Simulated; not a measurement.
**What settings do to one calculation: Sr started on a Be site in antifluorite Be2C, 24 atoms, charge 0**

unnamed code (PAW, plane waves), atoms fixed. The base input:

```yaml
crystal:
  lattice:
    - [8.621276, 0.000000, 0.000000]
    - [0.000000, 4.310638, 0.000000]
    - [0.000000, 0.000000, 4.310638]
  atoms:
    - { symbol: Sr, position: [0.374085, 0.248676, 0.233896] }
    - { symbol: Be, position: [0.879030, 0.243009, 0.243251] }
    - { symbol: Be, position: [0.125375, 0.759693, 0.261132] }
    - { symbol: Be, position: [0.630084, 0.732399, 0.238469] }
    - { symbol: Be, position: [0.118219, 0.254136, 0.763069] }
    - { symbol: Be, position: [0.624889, 0.245187, 0.757215] }
    - { symbol: Be, position: [0.125259, 0.230453, 0.249535] }
    - { symbol: Be, position: [0.622588, 0.245230, 0.243822] }
    - { symbol: Be, position: [0.377074, 0.748663, 0.758252] }
    - { symbol: Be, position: [0.876957, 0.762969, 0.754039] }
    - { symbol: Be, position: [0.371827, 0.742823, 0.257028] }
    - { symbol: Be, position: [0.872389, 0.770135, 0.233968] }
    - { symbol: Be, position: [0.376245, 0.243341, 0.762047] }
    - { symbol: Be, position: [0.868169, 0.257658, 0.752132] }
    - { symbol: Be, position: [0.125494, 0.737328, 0.750844] }
    - { symbol: Be, position: [0.625872, 0.757647, 0.743316] }
    - { symbol: C, position: [0.002954, 0.997910, 0.006411] }
    - { symbol: C, position: [0.501055, 0.987732, 0.002960] }
    - { symbol: C, position: [0.252019, 0.507030, 0.995501] }
    - { symbol: C, position: [0.753667, 0.503107, 0.996425] }
    - { symbol: C, position: [0.253600, 0.993745, 0.514645] }
    - { symbol: C, position: [0.740927, 0.013372, 0.496585] }
    - { symbol: C, position: [0.999268, 0.491311, 0.512756] }
    - { symbol: C, position: [0.497092, 0.501878, 0.484963] }
kpoints:
  mp_grid: { grid: [2, 2, 2], shift: [0.5, 0.5, 0.5] }
hamiltonian:
  xc: pbesol
scf:
  occupations: { method: fermi_dirac, width: 0.01 }
output:
  forces: true
  eigenvalues: true
  stress: true
  populations: true
  write_density: true
  write_potential: true
  elf: true
  volumetric_format: npy
```

Command:

```sh
dft run in.yaml --threads 8 --pin off --max-ram 13300MiB --runs-dir r --events-out ev --progress --plain
```

It converged in 8 iterations and 1.7 s of wall time on 8 threads of a Platinum 8259CL processor, on a host shared with other runs; peak host memory 0.53 GiB; largest force component 7.42 eV/Å, pressure 43.61 GPa. The cutoff was the default, 420 eV. The base isn't a converged reference: it has few k points, and its atoms are unrelaxed. Each run below changes the keys shown and caps the iterations.

| run | changed | ending | iterations | free energy less the base (meV per atom) | rms change of forces (eV/Å) | change of pressure (GPa) | wall time (s, shared host) |
| --- | --- | --- | --- | --- | --- | --- | --- |
| 1 | ecutrho_ratio 2, max_iter 100 | converged | 8 | -0.7 | 0.002 | 0.08 | 1.2 CPU |
| 2 | xc hf, accuracy high, max_iter 70 | converged | 30 | other zero | 1.123 | 13.63 | 24 CPU |
| 3 | initial_magnetization 2, max_iter 60, k points a 1×1×2 mesh centred on Γ | converged | 14 | -13.9 | 0.453 | -1.60 | 1.8 CPU |
| 4 | mixing beta 0.1, max_iter 60 | converged | 8 | 0.0 | 0.000 | 0.00 | 1.6 CPU |
| 5 | ecutrho_ratio 3, n_extra_bands 1, max_iter 100, k points a 2×2×2 mesh centred on Γ | converged | 7 | 6.3 | 0.194 | 0.44 | 1.1 CPU |
| 6 | mixing algorithm msr1, max_iter 100 | converged | 8 | 0.0 | 0.000 | 0.00 | 1.1 CPU |
| 7 | max_iter 70, total_charge 6 | converged | 9 | other zero | 1.677 | 50.80 | 1.5 CPU |
| 8 | n_extra_bands 60, max_iter 70 | converged | 7 | 0.0 | 0.000 | 0.00 | 2 CPU |

«Other zero»: another functional, charge or dispersion term moves the zero of energy, so the difference says nothing of accuracy.

Runs with exact exchange count the iterations of all their loops.

Problem. Which changes leave the result alone, and which of the same physical model moves the forces most?

Solution. The forces move by under 0.002 eV/Å in runs 4, 6, 8. Run 3 (initial_magnetization 2, max_iter 60, k points a 1×1×2 mesh centred on Γ) moves them most among the runs with the same functional, charge and dispersion term, by 0.453 eV/Å.

Hardware for the timed runs behind this: 8 threads of Intel Xeon Platinum 8259CL. The machines were shared, and the program was a development build.
